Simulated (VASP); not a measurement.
# BeTe (P1) in VASP: convergence with ENCUT

Aim: find how far ENCUT must go before the results for BeTe settle, at PBE. This setting moves, with any that are tied to it; all else stays.

Program: VASP 6.6.1. These are calculated values, not measurements. Logs are shortened: lines on timing, memory, paths and dates and some standing lists are left out, and cuts for length are marked.

## (1) The cell of the first run

The typed cell holds 2 atoms: a = 5.119 Å, b = 5.119 Å, c = 3.569 Å, α = 90.00°, β = 90.00°, γ = 139.14°.

The cell was built by a generator and needn't be a form met in nature.

The cell isn't the ideal one: atoms moved at random, drawn with an rms of 0.02 Å.

## (2) With ENCUT 200 eV

File INCAR:

```
PREC     = Accurate       # precision mode
ENCUT    = 200            # plane-wave cutoff, eV
EDIFF    = 1E-6           # SCF threshold, eV
ISMEAR   = 0              # smearing method
SIGMA    = 0.02           # smearing width, eV
LREAL    = F              # projectors in reciprocal space
LASPH    = T              # aspherical terms in the spheres
NELM     = 80             # most SCF steps
ALGO     = Fast           # electronic algorithm
ISIF     = 2              # what is computed and relaxed
LWAVE    = F              # write WAVECAR
LCHARG   = F              # write CHGCAR
GGA      = PE             # functional
```

File KPOINTS:

```
Automatic mesh
0
Gamma
  6 6 6
```

File POSCAR:

```
BeTe
1.0
    1.7870000000     -4.7974500000      0.0000000000
    1.7870000000      4.7974500000      0.0000000000
    0.0000000000      0.0000000000      3.5691500000
Be Te
1 1
Direct
    0.5046470000      0.5063370000      0.4954830000
    0.0010080000      0.0002490000     -0.0038760000
```

Potentials or basis: VASP PAW PBE potentials, release 64 (Be, Te).

Started as:

```sh
cat potpaw_PBE.64/Be/POTCAR potpaw_PBE.64/Te/POTCAR > POTCAR
mpirun -np 1 vasp_std > vasp.out
```

It took 7.7 s on 1 thread of Intel Xeon 6975P-C (Granite Rapids), shared host; peak memory 0.12 GiB.

Results:

```
Free energy            : -6.0935 eV
Largest force          : 0.050 eV/Å
Band gap on the k mesh : none (metal or under the smearing width)
```

## (3) With ENCUT 250 eV

INCAR, as its differences from that of step 2:

```diff
@@ -1,3 +1,3 @@
 PREC     = Accurate       # precision mode
-ENCUT    = 200            # plane-wave cutoff, eV
+ENCUT    = 250            # plane-wave cutoff, eV
 EDIFF    = 1E-6           # SCF threshold, eV
```

KPOINTS is that of step 2.

POSCAR is that of step 2.

Potentials or basis: VASP PAW PBE potentials, release 64 (Be, Te).

Started as:

```sh
cat potpaw_PBE.64/Be/POTCAR potpaw_PBE.64/Te/POTCAR > POTCAR
mpirun -np 1 vasp_std > vasp.out
```

It took 13 s on 1 thread of Intel Xeon 6975P-C (Granite Rapids), shared host; peak memory 0.14 GiB.

Results:

| Quantity | Value |
| --- | --- |
| Free energy | -6.1058 eV |
| Largest force | 0.050 eV/Å |
| Band gap on the k mesh | none (metal or under the smearing width) |

## (4) With ENCUT 300 eV

INCAR, as its differences from that of step 3:

```diff
@@ -1,3 +1,3 @@
 PREC     = Accurate       # precision mode
-ENCUT    = 250            # plane-wave cutoff, eV
+ENCUT    = 300            # plane-wave cutoff, eV
 EDIFF    = 1E-6           # SCF threshold, eV
```

KPOINTS is that of step 3.

POSCAR is that of step 3.

Started as:

```sh
cat potpaw_PBE.64/Be/POTCAR potpaw_PBE.64/Te/POTCAR > POTCAR
mpirun -np 1 vasp_std > vasp.out
```

Run time: 16 s. Hardware: 1 thread of Intel Xeon 6975P-C (Granite Rapids), shared host; peak memory 0.15 GiB.

What came out:

- Free energy: -6.1071 eV
- Pressure: -0.1 GPa
- Largest force: 0.050 eV/Å
- Band gap on the k mesh: none (metal or under the smearing width)

## (5) With ENCUT 350 eV

INCAR, as its differences from that of step 4:

```diff
@@ -1,3 +1,3 @@
 PREC     = Accurate       # precision mode
-ENCUT    = 300            # plane-wave cutoff, eV
+ENCUT    = 350            # plane-wave cutoff, eV
 EDIFF    = 1E-6           # SCF threshold, eV
```

KPOINTS is that of step 4.

POSCAR is that of step 4.

Started as:

```sh
cat potpaw_PBE.64/Be/POTCAR potpaw_PBE.64/Te/POTCAR > POTCAR
mpirun -np 1 vasp_std > vasp.out
```

Wall time 15 s (1 thread of Intel Xeon 6975P-C (Granite Rapids), shared host); peak memory 0.17 GiB.

Results:

```
Free energy            : -6.1072 eV
Pressure               : -0.1 GPa
Largest force          : 0.050 eV/Å
Band gap on the k mesh : none (metal or under the smearing width)
```

## (6) With ENCUT 400 eV

INCAR, as its differences from that of step 5:

```diff
@@ -1,3 +1,3 @@
 PREC     = Accurate       # precision mode
-ENCUT    = 350            # plane-wave cutoff, eV
+ENCUT    = 400            # plane-wave cutoff, eV
 EDIFF    = 1E-6           # SCF threshold, eV
```

KPOINTS is that of step 5.

POSCAR is that of step 5.

Potentials or basis: VASP PAW PBE potentials, release 64 (Be, Te).

Started as:

```sh
cat potpaw_PBE.64/Be/POTCAR potpaw_PBE.64/Te/POTCAR > POTCAR
mpirun -np 1 vasp_std > vasp.out
```

Wall time 18 s (1 thread of Intel Xeon 6975P-C (Granite Rapids), shared host); peak memory 0.19 GiB.

What came out:

* Free energy: -6.1075 eV
* Pressure: -0.1 GPa
* Largest force: 0.050 eV/Å
* Band gap on the k mesh: none (metal or under the smearing width)

## (7) With ENCUT 450 eV

INCAR, as its differences from that of step 6:

```diff
@@ -1,3 +1,3 @@
 PREC     = Accurate       # precision mode
-ENCUT    = 400            # plane-wave cutoff, eV
+ENCUT    = 450            # plane-wave cutoff, eV
 EDIFF    = 1E-6           # SCF threshold, eV
```

KPOINTS is that of step 6.

POSCAR is that of step 6.

Started as:

```sh
cat potpaw_PBE.64/Be/POTCAR potpaw_PBE.64/Te/POTCAR > POTCAR
mpirun -np 1 vasp_std > vasp.out
```

Wall time 22 s (1 thread of Intel Xeon 6975P-C (Granite Rapids), shared host); peak memory 0.21 GiB.

What came out:

* Free energy: -6.1078 eV
* Pressure: -0.1 GPa
* Largest force: 0.050 eV/Å
* Band gap on the k mesh: none (metal or under the smearing width)

## (8) With ENCUT 500 eV

INCAR, as its differences from that of step 7:

```diff
@@ -1,3 +1,3 @@
 PREC     = Accurate       # precision mode
-ENCUT    = 450            # plane-wave cutoff, eV
+ENCUT    = 500            # plane-wave cutoff, eV
 EDIFF    = 1E-6           # SCF threshold, eV
```

KPOINTS is that of step 7.

POSCAR is that of step 7.

Started as:

```sh
cat potpaw_PBE.64/Be/POTCAR potpaw_PBE.64/Te/POTCAR > POTCAR
mpirun -np 1 vasp_std > vasp.out
```

It took 29 s on 1 thread of Intel Xeon 6975P-C (Granite Rapids), shared host; peak memory 0.24 GiB.

Results:

| Item | Value |
| --- | --- |
| Free energy | -6.1079 eV |
| Pressure | -0.1 GPa |
| Largest force | 0.050 eV/Å |
| Band gap on the k mesh | none (metal or under the smearing width) |

## (9) With ENCUT 600 eV

INCAR, as its differences from that of step 8:

```diff
@@ -1,3 +1,3 @@
 PREC     = Accurate       # precision mode
-ENCUT    = 500            # plane-wave cutoff, eV
+ENCUT    = 600            # plane-wave cutoff, eV
 EDIFF    = 1E-6           # SCF threshold, eV
```

KPOINTS is that of step 8.

POSCAR is that of step 8.

Potentials or basis: VASP PAW PBE potentials, release 64 (Be, Te).

Started as:

```sh
cat potpaw_PBE.64/Be/POTCAR potpaw_PBE.64/Te/POTCAR > POTCAR
mpirun -np 1 vasp_std > vasp.out
```

Run time: 35 s. Hardware: 1 thread of Intel Xeon 6975P-C (Granite Rapids), shared host; peak memory 0.27 GiB.

What came out:

| Quantity | Value |
| --- | --- |
| Free energy | -6.1079 eV |
| Pressure | -0.1 GPa |
| Largest force | 0.050 eV/Å |
| Band gap on the k mesh | none (metal or under the smearing width) |

## (10) With ENCUT 800 eV

INCAR, as its differences from that of step 9:

```diff
@@ -1,3 +1,3 @@
 PREC     = Accurate       # precision mode
-ENCUT    = 600            # plane-wave cutoff, eV
+ENCUT    = 800            # plane-wave cutoff, eV
 EDIFF    = 1E-6           # SCF threshold, eV
```

KPOINTS is that of step 9.

POSCAR is that of step 9.

Potentials or basis: VASP PAW PBE potentials, release 64 (Be, Te).

Started as:

```sh
cat potpaw_PBE.64/Be/POTCAR potpaw_PBE.64/Te/POTCAR > POTCAR
mpirun -np 1 vasp_std > vasp.out
```

OUTCAR:

```text
PREC = Accurate
   ENCUT = 800
   EDIFF = 1E-6
   ISMEAR = 0
   LREAL = F
   LASPH = T
   NELM = 80
   ISIF = 2
   GGA = PE

 ion  position               nearest neighbor table
   1  0.505  0.506  0.495-   2 2.51   2 2.51   2 2.54   2 2.54
   2  0.001  0.000  0.996-   1 2.51   1 2.51   1 2.54   1 2.54

  LATTYP: Found a base centered orthorhombic cell.
 ALAT       =     3.5740000000
 B/A-ratio  =     2.6846390599
 C/A-ratio  =     0.9986429771

  Lattice vectors:

 A1 = (   1.7870000000,  -4.7974500000,   0.0000000000)
 A2 = (   1.7870000000,   4.7974500000,   0.0000000000)
 A3 = (   0.0000000000,   0.0000000000,   3.5691500000)

Analysis of symmetry for initial positions (statically):
=====================================================================
 Subroutine PRICEL returns:
 Original cell was already a primitive cell.

 Routine SETGRP: Setting up the symmetry group for a
 base centered orthorhombic supercell.

 Subroutine GETGRP returns: Found  1 space group operations
 (whereof  1 operations were pure point group operations)
 out of a pool of  8 trial point group operations.

The static configuration has the point symmetry C_1 .

Analysis of symmetry for dynamics (positions and initial velocities):
=====================================================================
 Subroutine PRICEL returns:
 Original cell was already a primitive cell.

 Routine SETGRP: Setting up the symmetry group for a
 base centered orthorhombic supercell.

 Subroutine GETGRP returns: Found  1 space group operations
 (whereof  1 operations were pure point group operations)
 out of a pool of  8 trial point group operations.

The dynamic configuration has the point symmetry C_1 .

 Subroutine INISYM returns: Found  1 space group operations
 (whereof  1 operations are pure point group operations),
 and found     1 'primitive' translations

----------------------------------------------------------------------------------------

                                     Primitive cell

  volume of cell :      61.1970

  direct lattice vectors                    reciprocal lattice vectors
     1.787000000 -4.797450000  0.000000000     0.279798545 -0.104222035  0.000000000
     1.787000000  4.797450000  0.000000000     0.279798545  0.104222035  0.000000000
     0.000000000  0.000000000  3.569150000     0.000000000  0.000000000  0.280178754

  length of vectors
     5.119462423  5.119462423  3.569150000     0.298579065  0.298579065  0.280178754

  position of ions in fractional coordinates (direct lattice)
     0.504647000  0.506337000  0.495483000
     0.001008000  0.000249000  0.996124000

  ion indices of the primitive-cell ions
   primitive index   ion index
                 1           1
                 2           2

----------------------------------------------------------------------------------------

 KPOINTS: Automatic mesh

Automatic generation of k-mesh.
 Grid dimensions read from file:
 generate k-points for:    6    6    6

 Generating k-lattice:

  Cartesian coordinates                     Fractional coordinates (reciprocal lattice)
     0.046633091 -0.017370339  0.000000000     0.166666667  0.000000000  0.000000000
     0.046633091  0.017370339  0.000000000     0.000000000  0.166666667  0.000000000
     0.000000000  0.000000000  0.046696459     0.000000000  0.000000000  0.166666667

  Length of vectors
     0.049763178  0.049763178  0.046696459

  Shift w.r.t. Gamma in fractional coordinates (k-lattice)
     0.000000000  0.000000000  0.000000000

 Subroutine IBZKPT returns following result:
 ===========================================

 Found    112 irreducible k-points:

 Following reciprocal coordinates:
            Coordinates               Weight
  0.000000  0.000000  0.000000      1.000000
  0.166667  0.000000  0.000000      2.000000
  0.000000  0.166667  0.000000      2.000000
  0.333333 -0.000000  0.000000      2.000000
 -0.000000  0.333333  0.000000      2.000000
  0.500000  0.000000  0.000000      1.000000
[... 16 lines left out ...]
 -0.166667  0.000000  0.166667      2.000000
  0.000000  0.166667 -0.166667      2.000000
 [... further k-points ...]
   k-points           NKPTS =    112   k-points in BZ     NKDIM =    112   number of bands    NBANDS=      8
   number of dos      NEDOS =    301   number of ions     NIONS =      2
   total plane-waves  NPLWV =  82944
   dimension x,y,z NGX =    48 NGY =   48 NGZ =   36
   dimension x,y,z NGXF=    96 NGYF=   96 NGZF=   72
   ions per type =               1   1
   NGX,Y,Z   is equivalent  to a cutoff of  15.59, 15.59, 16.77 a.u.
   NGXF,Y,Z  is equivalent  to a cutoff of  31.17, 31.17, 33.54 a.u.
 SYSTEM =  unknown system
   PREC   = accura    normal or accurate (medium, high low for compatibility)
   ISTART =      0    job   : 0-new  1-cont  2-samecut
   ICHARG =      2    charge: 1-file 2-atom 10-const
   ISPIN  =      1    spin polarized calculation?
   LNONCOLLINEAR =      F non collinear calculations
   LSORBIT =      F    spin-orbit coupling
   LASPH  =      T    aspherical Exc in radial PAW
   ENCUT  =  800.0 eV  58.80 Ry    7.67 a.u.  11.81 11.81  8.23*2*pi/ulx,y,z
   NELM   =     80;   NELMIN=  2; NELMDL= -5     # of ELM steps
   EDIFF  = 0.1E-05   stopping-criterion for ELM
   LREAL  =      F    real-space projection
   EDIFFG = 0.1E-04   stopping-criterion for IOM
   NSW    =      0    number of steps for IOM
   IBRION =     -1    ionic relax: 0-MD 1-quasi-New 2-CG
   NFREE  =      0    steps in history (QN), initial steepest desc. (CG)
   ISIF   =      2    stress and relaxation
   ISYM   =      2    0-nonsym 1-usesym 2-fastsym
   POTIM  = 0.5000    time-step for ionic-motion
   TEBEG  =    0.0;   TEEND  =   0.0 temperature during run
   PSTRESS=    0.0 pullay stress
   NELECT =       8.0000    total number of electrons
   NUPDOWN=      -1.0000    fix difference up-down
   EMIN   =  10.00;   EMAX   =-10.00  energy-range for DOS
   EFERMI =   0.00;   METHOD = LEGACY
   ISMEAR =     0;   SIGMA  =   0.02  broadening in eV -4-tet -1-fermi 0-gaus
   EFERMI_NEDOS =   21; number of points for ismear=-14 and -15
   IALGO  =     68    algorithm
   IMIX   =      4    mixing-type and parameters
     AMIX     =   0.40;   BMIX     =  1.00
     AMIX_MAG =   1.60;   BMIX_MAG =  1.00
  volume/ion in A,a.u.               =      30.60       206.49
  Fermi-wavevector in a.u.,A,eV,Ry     =   0.830861  1.570099  9.392503  0.690330
  Thomas-Fermi vector in A             =   1.943650
   LORBIT       =      0    0 simple, 1 ext, 2 COOP (PROOUT), +10 PAW based schemes
   GGA     = PE    functional components
   LHFCALC =     F    Hartree Fock is set to
   AEXX    =    0.0000 exact exchange contribution
   IVDW    =     0    specifies the selected vdW correction
   LEPSILON=     F    determine dielectric tensor
   LRPA    =     F    only Hartree local field effects (RPA)
 non-spin polarized calculation
 RMM-DIIS sequential band-by-band and
 Gauss-broadening in eV      SIGMA  =   0.02
  energy-cutoff  :      800.00
  volume of cell :       61.20
 maximum number of plane-waves:      3180
   NGX = 23   NGY = 23   NGZ = 17

 number of electron       8.0000000 magnetization

 Free energy of the ion-electron system (eV)
  ---------------------------------------------------
  ext. energy  EPLUGINS =         0.00000000
  ---------------------------------------------------
  free energy    TOTEN  =        -6.10809418 eV

  energy without entropy =       -6.10751762  energy(sigma->0) =       -6.10780590

 E-fermi :   2.5551     XC(G=0):  -7.5660

 val. band max:        2.5518389983   @ k =   0.3333  -0.3333   0.3333
 cond. band min:       2.5567414146   @ k =   0.1667   0.1667   0.0000
 fundamental gap:      0.0049024164
 Fermi energy:         2.5550699297

 k-point     1 :       0.0000    0.0000    0.0000
  band No.  band energies     occupation
      1      -9.5709      2.00000
      2       0.1531      2.00000
      3       1.2725      2.00000
      4       1.3003      2.00000
      5       4.7024      0.00000
      6       6.2076      0.00000
      7       7.6944      0.00000
      8       8.4317      0.00000
[... 243 lines left out ...]
 k-point    24 :       0.0000    0.1667   -0.1667
  band No.  band energies     occupation
      1      -9.1157      2.00000
      2      -0.0937      2.00000
      3      -0.0422      2.00000
      4       0.6230      2.00000
      5       6.4835      0.00000
      6       6.9716      0.00000
      7       7.1441      0.00000
      8       8.2527      0.00000

 [... further k-points ...]

------------------------ aborting loop because EDIFF is reached ----------------------------------------

  FORCE on cell =-STRESS in cart. coord.  units (eV):
  Direction    XX          YY          ZZ          XY          YZ          ZX
  --------------------------------------------------------------------------------------
  -------------------------------------------------------------------------------------
  Total        0.1253110     -0.0117221     -0.2291168     -0.0005640      0.0000730     -0.0014242
  in kB        3.2807262     -0.3068929     -5.9984324     -0.0147665      0.0019119     -0.0372864
  external PRESSURE =      -1.0081997 kB  Pullay stress =       0.0000000 kB

 VOLUME and BASIS-vectors are now :
 -----------------------------------------------------------------------------
  energy-cutoff  :      800.00
  volume of cell :       61.20
      direct lattice vectors                 reciprocal lattice vectors
     1.787000000 -4.797450000  0.000000000     0.279798545 -0.104222035  0.000000000
     1.787000000  4.797450000  0.000000000     0.279798545  0.104222035  0.000000000
     0.000000000  0.000000000  3.569150000     0.000000000  0.000000000  0.280178754

 POSITION                                       TOTAL-FORCE (eV/Angst)
 -----------------------------------------------------------------------------------
      1.80663      0.00811      1.76845        -0.049473     -0.003295      0.005899
      0.00225     -0.00364      3.55532         0.049473      0.003295     -0.005899
 -----------------------------------------------------------------------------------
    total drift:                               -0.000011     -0.000003      0.000010

  FREE ENERGIE OF THE ION-ELECTRON SYSTEM (eV)
  ---------------------------------------------------
  free  energy   TOTEN  =        -6.1080941840 eV

  energy  without entropy=       -6.1075176199  energy(sigma->0) =       -6.10780590
```

Wall time 59 s (1 thread of Intel Xeon 6975P-C (Granite Rapids), shared host); peak memory 0.35 GiB.

What came out:

| Property | Result |
| --- | --- |
| Free energy | -6.1081 eV |
| Pressure | -0.1 GPa |
| Largest force | 0.050 eV/Å |
| Band gap on the k mesh | none (metal or under the smearing width) |

## (11) Summary

```tsv
ENCUT	energy less the tightest run, at zero smearing (meV/atom)	SCF cycles	CPU time (s)	peak memory (GiB)
200 eV	7.29	14	5.1	0.12
250 eV	1.16	14	9.6	0.14
300 eV	0.52	14	13	0.15
350 eV	0.43	14	12	0.17
400 eV	0.28	14	16	0.19
450 eV	0.17	14	20	0.21
500 eV	0.11	14	26	0.24
600 eV	0.08	14	32	0.27
800 eV	0.00	14	56	0.35
```

Against the tightest run, the energy stays within 1 meV/atom from 300 eV on. The tightest run that finished is the yardstick and may itself not be fully converged.
